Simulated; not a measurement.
## KRuO₂ (P4/mmm) at 2 levels of theory

One geometry, relaxed with PBE; plane waves with PAW potentials, scalar-relativistic. No spin polarisation. Gaps are the least over mesh and band path; pressure is positive in compression.

```cif
data_structure
_symmetry_space_group_name_H-M 'P4/mmm'
_symmetry_Int_Tables_number 123
_cell_length_a 3.7978
_cell_length_b 3.7978
_cell_length_c 4.4804
_cell_angle_alpha 90.000
_cell_angle_beta 90.000
_cell_angle_gamma 90.000
_cell_volume 64.62
loop_
_atom_site_label
_atom_site_type_symbol
_atom_site_symmetry_multiplicity
_atom_site_Wyckoff_symbol
_atom_site_fract_x
_atom_site_fract_y
_atom_site_fract_z
_atom_site_occupancy
K1 K 1 d 0.50000 0.50000 0.50000 1
Ru1 Ru 1 a 0.00000 0.00000 0.00000 1
O1 O 2 f 0.50000 0.00000 0.00000 1
```

| level | cutoff (eV) | k mesh | gap (eV) | pressure (GPa) |
| --- | --- | --- | --- | --- |
| PBE | 420 | 12×12×10 | 0 | 0.0 |

Problem. What comes out on the same cell with PBEsol?

Solution.
```csv
level,cutoff (eV),k mesh,gap (eV),pressure (GPa)
PBEsol,420,12×12×10,0,-4.6
```

The cell was found from a structure generator's guess, not taken from experiment.

Cost: 3 of the runs behind this (inputs of 4 atoms) took 2.1 to 6.4 min of wall time each, on one thread of Intel Xeon at 2.5 GHz (Skylake/Cascade Lake). Of these: PBEsol single point, 2.1 min; PBE cell relaxation, 6.4 min. The times give a sense of scale, and aren't a controlled comparison. The hosts were shared with other jobs. The program was a development build.
